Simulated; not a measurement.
# ThMn2Si2 (ThCr2Si2 type): a single-point run

Aim: a sound single-point run of ThMn2Si2 (ThCr2Si2 type). The structure is shown as the input types it.

Method: DFT PBE, scalar-relativistic, plane waves, PAW.

2 further runs of the same task are left out: 1 that didn't finish, 1 set aside as unsound or not needed.

## (1) Starting point

Symmetry: I4/mmm, No. 139, tetragonal system. Conventional cell: a = 3.982 Å, b = 3.982 Å, c = 10.418 Å, α = 90.00°, β = 90.00°, γ = 90.00°. Around Th (site symmetry 4/mmm) lie 8 Si at 3.10 Å and 8 Mn at 3.28 Å. Around Mn (site symmetry -4m2) lie 4 Si at 2.38 Å. Around Si (site symmetry 4mm) lie 4 Mn at 2.38 Å and 1 Si at 2.59 Å and 4 Th at 3.10 Å.

As a file:

```cif
data_structure
_symmetry_space_group_name_H-M 'I4/mmm'
_symmetry_Int_Tables_number 139
_cell_length_a 3.9822
_cell_length_b 3.9822
_cell_length_c 10.4183
_cell_angle_alpha 90.000
_cell_angle_beta 90.000
_cell_angle_gamma 90.000
_cell_volume 165.22
loop_
_atom_site_label
_atom_site_type_symbol
_atom_site_symmetry_multiplicity
_atom_site_Wyckoff_symbol
_atom_site_fract_x
_atom_site_fract_y
_atom_site_fract_z
_atom_site_occupancy
Th1 Th 2 a 0.00000 0.00000 0.00000 1
Mn1 Mn 4 d 0.50000 0.00000 0.75000 1
Si1 Si 4 e 0.50000 0.50000 0.87563 1
```

## (2) The calculation

File input.yaml:

```yaml
crystal:
  lattice:
    - [0.0, 3.9822420605, 0.0]
    - [3.9822420605, 0.0, 0.0]
    - [3.9822420605, 3.9822420605, -10.4183013772]
  atoms:
    - { symbol: Th, position: [-4.39e-08, -4.39e-08, 4.39e-08] }
    - { symbol: Mn, position: [0.75, 0.25, 0.75], spin: 3.5 }
    - { symbol: Mn, position: [0.25, 0.75, 0.75], spin: 3.5 }
    - { symbol: Si, position: [0.3756341223, 0.3756341223, 0.6243658777] }
    - { symbol: Si, position: [0.624365788, 0.624365788, 0.375634212] }
    - { symbol: Th, position: [4.39e-08, 4.39e-08, 0.4999999561] }
    - { symbol: Mn, position: [0.75, 0.25, 0.25], spin: -3.5 }
    - { symbol: Mn, position: [0.25, 0.75, 0.25], spin: -3.5 }
    - { symbol: Si, position: [0.375634212, 0.375634212, 0.124365788] }
    - { symbol: Si, position: [0.6243658777, 0.6243658777, 0.8756341223] }
basis:
  ecutwfc: 30
  ecutrho_ratio: 4
kpoints:
  mp_grid: { grid: [10, 10, 5] }
hamiltonian:
  xc: pbe
scf:
  occupations: { method: gaussian, width: 0.05 }
  max_iter: 75
output:
  forces: true
  stress: true
magnetization:
  spin_polarized: true
```

Run with:

```sh
$ dft run input.yaml --threads 4 --pin off --max-ram 8192MiB --backend cpu --events-out ev --progress --plain --runs-dir out
```

Q: Will this input give a usable result? If not, why, and what should change?

This run ends as converged, with warnings (anti translation declined, cutoff below recommended, seeded moment not kept). It gives a pressure of -1770 GPa and a largest force of 78.8 eV/Å, which is large.

The suspect setting: basis.ecutwfc is 30. With so few plane waves the basis is incomplete by a wide margin. The potentials' recommended cutoff is 420 eV.

To check: set basis.ecutwfc to 420.

Of two timed runs behind this (inputs of 10 atoms), the shorter took 5.7 s of wall time and the longer 4.1 min, on 4 threads of Arm Neoverse V2. The hosts were shared, and the program was a development build.
